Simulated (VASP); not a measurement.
Set up this calculation in VASP 6.6.1, as the native input.

- Task: single point
- Functional: optB86b-vdW
- Potentials or basis: VASP PAW PBE potentials, release 64 (W_sv, H)
- Cutoff: 400 eV
- k mesh: 5 × 6 × 1
- Occupations: methfessel-paxton, width 0.1 eV
- Spin: no spin polarisation
- Further INCAR settings: LREAL = Auto; ALGO = Fast; EDIFF = 1e-06; ISYM = 0

The structure of HW16 lies in POSCAR:

```
HW16
1.0
    6.3200000000      0.0000000000      0.0000000000
    3.1600000000      4.4689148571      0.0000000000
    0.0000000000      0.0000000000     23.2033722856
W H
16 1
Direct
    0.7500000000      0.5000000000      0.1077000000
    0.2500000000      0.5000000000      0.1077000000
    0.7500000000      0.0000000000      0.1077000000
    0.2500000000      0.0000000000      0.1077000000
    0.0000000000      0.0000000000      0.2040000000
    0.5000000000      0.0000000000      0.2040000000
    0.0000000000      0.5000000000      0.2040000000
    0.5000000000      0.5000000000      0.2040000000
    0.7501000000      0.4991000000      0.3005000000
    0.2496000000      0.5003000000      0.3008000000
    0.7500000000      0.0000000000      0.3008000000
    0.2497000000      0.0002000000      0.3008000000
    0.9980000000      0.0032000000      0.3947000000
    0.5006000000      0.9984000000      0.3941000000
    0.9987000000      0.4960000000      0.3954000000
    0.5046000000      0.4960000000      0.3954000000
    0.1772000000      0.6437000000      0.4407000000
```

The cell was built by a generator and needn't be a form met in nature.

The input as run:

INCAR

```
SYSTEM = HW16
PREC = Accurate
ENCUT = 400
EDIFF = 1E-6
ISMEAR = 1
SIGMA = 0.1
LREAL = Auto
LASPH = .True.
NELM = 80
ALGO = Fast
ISIF = 2
LWAVE = .False.
LCHARG = .False.
GGA = MK
LUSE_VDW = .True.
AGGAC = 0.0
PARAM1 = 0.1234
PARAM2 = 1.0
ISYM = 0
```

KPOINTS

```
Automatic mesh
0
Gamma
  5 6 1
  0 0 0
```

Potentials or basis: VASP PAW PBE potentials, release 64 (W_sv, H).

The run is started by

```sh
$ cat potpaw_PBE.64/W_sv/POTCAR potpaw_PBE.64/H/POTCAR > POTCAR
$ mpirun -np 4 vasp_std > vasp.out
```

It gave:

```json
{
  "Largest force": "0.591 eV/Å",
  "Band gap on the k mesh": "none (metal or under the smearing width)"
}
```

Caveat: the PAW data sets were made with another functional, which shifts forces and pressure a little.

Wall time 9.5 min on 4 MPI ranks on Intel(R) Xeon(R) 6975P-C (Granite Rapids) (shared host), peak memory 0.66 GiB a rank.
